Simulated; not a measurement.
The calculation used an electronic-structure code, DFT PBE, scalar-relativistic, plane waves, PAW. Settings: cutoff 420 eV, Γ-centred meshes spaced at most about 0.3 Å⁻¹, and about 0.25 Å⁻¹ or finer for metals (2π included), Gaussian smearing. No spin polarisation.

Temperature and zero-point effects are left out.

Compare these two cells of GaSbTe2S, each relaxed at this level.

A.

```cif
data_structure
_symmetry_space_group_name_H-M 'Pm'
_symmetry_Int_Tables_number 6
_cell_length_a 4.1568
_cell_length_b 8.0352
_cell_length_c 10.0667
_cell_angle_alpha 90.000
_cell_angle_beta 99.186
_cell_angle_gamma 90.000
_cell_volume 331.93
loop_
_atom_site_label
_atom_site_type_symbol
_atom_site_symmetry_multiplicity
_atom_site_Wyckoff_symbol
_atom_site_fract_x
_atom_site_fract_y
_atom_site_fract_z
_atom_site_occupancy
Ga1 Ga 2 c 0.30427 0.15482 0.04150 1
Sb1 Sb 2 c 0.95756 0.24742 0.47573 1
Te1 Te 2 c 0.85973 0.72494 0.17948 1
Te2 Te 2 c 0.29570 0.67331 0.81162 1
S1 S 1 b 0.58311 0.50000 0.48275 1
S2 S 1 a 0.58361 0.00000 0.50075 1
```

B.

```cif
data_structure
_symmetry_space_group_name_H-M 'P4mm'
_symmetry_Int_Tables_number 99
_cell_length_a 4.6754
_cell_length_b 4.6754
_cell_length_c 7.7665
_cell_angle_alpha 90.000
_cell_angle_beta 90.000
_cell_angle_gamma 90.000
_cell_volume 169.77
loop_
_atom_site_label
_atom_site_type_symbol
_atom_site_symmetry_multiplicity
_atom_site_Wyckoff_symbol
_atom_site_fract_x
_atom_site_fract_y
_atom_site_fract_z
_atom_site_occupancy
Ga1 Ga 1 b 0.50000 0.50000 0.85418 1
Sb1 Sb 1 a 0.00000 0.00000 0.26285 1
Te1 Te 2 c 0.50000 0.00000 0.54492 1
S1 S 1 a 0.00000 0.00000 0.95853 1
```

**Question.** Which is lower in energy, and by how much?

**Answer.** A is lower, by 251 meV/atom. A has space group Pm (No. 6), 33.2 Å³/atom and no gap on its mesh; B has space group P4mm (No. 99), 34.0 Å³/atom and no gap. The shortest distance is 2.49 Å (Ga–Ga) in A and 2.36 Å (Sb–S) in B. A holds Te–Te pairs (shortest 2.79 Å); in B the shortest Te–Te distance is 3.31 Å, near bonding range too. In A, Ga has 1 Ga at 2.49 Å and 3 Te at 2.66–2.69 Å; around Sb lie 2 S at 2.56–2.57 Å, 1 Te at 2.95 Å, 2 S at 3.25–3.29 Å and 1 Te at 3.51 Å; Te on its first site has 2 Ga at 2.66–2.68 Å and 1 Sb at 2.95 Å; around S on its first site lie 2 Sb at 2.57 Å; 2 more sites not described. In B, Ga has 4 Te at 3.35 Å and 4 S at 3.40 Å; around Sb lie 1 S at 2.36 Å and 4 Te at 3.20 Å; Te is surrounded by 2 Sb at 3.20 Å, 4 Te at 3.31 Å and 2 Ga at 3.35 Å; around S lie 1 Sb at 2.36 Å and 4 Ga at 3.40 Å. Origin: A, invented, then shaken at random and relaxed again; B, invented.

Weakly bound directions are ill-defined at this level, which has no dispersion term (P4mm), and this can change margins and order among such cells. These runs have no spin–orbit coupling, which can matter for Sb and Te. Cells relaxed within their symmetry can be saddle points.
